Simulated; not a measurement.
Theory: DFT PBE, scalar-relativistic, plane waves, PAW. Settings: cutoff 420 eV, Γ-centred meshes spaced at most about 0.3 Å⁻¹, and about 0.25 Å⁻¹ or finer for metals (2π included), Gaussian smearing. Spin is collinear in cells that carry moments; the others ran without spin or lost their moments.

Each guess is relaxed in cell and atoms at zero pressure, on a coarse mesh first where it starts far from rest and then on a converged one. The steps can't lower the symmetry of the start, but it can rise. Energies are static (0 K, no zero-point motion).

Two unrelaxed guesses for CdO₅:

A.

```xyz
6
Lattice="2.7731 0.0000 0.0000 -1.3866 2.4016 0.0000 0.0000 0.0000 13.8765" Properties=species:S:1:pos:R:3 pbc="T T T"
Cd    0.0000    0.0000    0.0000
O     1.3866    0.8005    2.3557
O     0.0000    0.0000    4.6260
O     1.3866    0.8005    6.9383
O     0.0000    0.0000    9.2505
O     1.3866    0.8005   11.5208
```

B.

```xyz
6
Lattice="4.5005 0.0000 0.0000 -2.2502 3.8975 0.0000 0.0000 0.0000 3.7041" Properties=species:S:1:pos:R:3 pbc="T T T"
Cd    0.0000    0.0000    0.0000
O     0.0000    2.5984    0.0000
O     2.2503    1.2992    0.0000
O     2.2502    0.0000    1.8520
O     1.1251    1.9488    1.8520
O    -1.1251    1.9488    1.8520
```

Task: Where do they end, and which end is lower?

Result: A ends lower, by 71 meV/atom. A: P-6m2 at 15.4 Å³/atom → P-6m2 at 16.3 Å³/atom; B: P6/mmm at 10.8 Å³/atom → P6/mmm at 10.1 Å³/atom. Counting O atoms around Cd (those within 1.25 times the shortest such distance or 1.15 times the sum of covalent radii; the shortest distance is added where it is long for a bond), the end of A has Cd 6 and the end of B has Cd 18 from 2.9 Å. End of A. Conventional cell: a = 3.443 Å, c = 9.545 Å. Around Cd lie 6 O at 2.27 Å; around O on a site of symmetry 3m lie 1 O at 2.19 Å and 3 Cd at 2.27 Å; O on a second site of symmetry 3m is surrounded by 4 O at 2.20–2.27 Å (long contacts); 1 more site not described. End of B. Conventional cell: a = 5.012 Å, c = 2.788 Å. Cd is surrounded by 2 Cd at 2.79 Å and 18 O at 2.87–2.89 Å; O on a site of symmetry -6m2 is surrounded by 6 O at 2.01 Å, 5 O at 2.79–2.89 Å and 3 Cd at 2.89 Å; around O on a site of symmetry mmm lie 4 O at 2.01 Å, 4 O at 2.51 Å, 2 O at 2.79 Å and 4 Cd at 2.87 Å.

Ends held by symmetry can be saddle points. Neither end is the lowest form computed: that has space group P6/mmm (No. 191) and lies 0.74 eV/atom below the better end. Even the lowest of the cells shown lies +1.26 eV/atom against the elements. Weakly bound directions are ill-defined at this level, which has no dispersion term (P-6m2), and this can change margins and order among such cells. A magnetic state wasn't ruled out in cells without spin, among them P6/mmm. Another magnetic order may lie lower. Some structure types and database cells were kept out of the candidates from the start, so a known form may be missing.
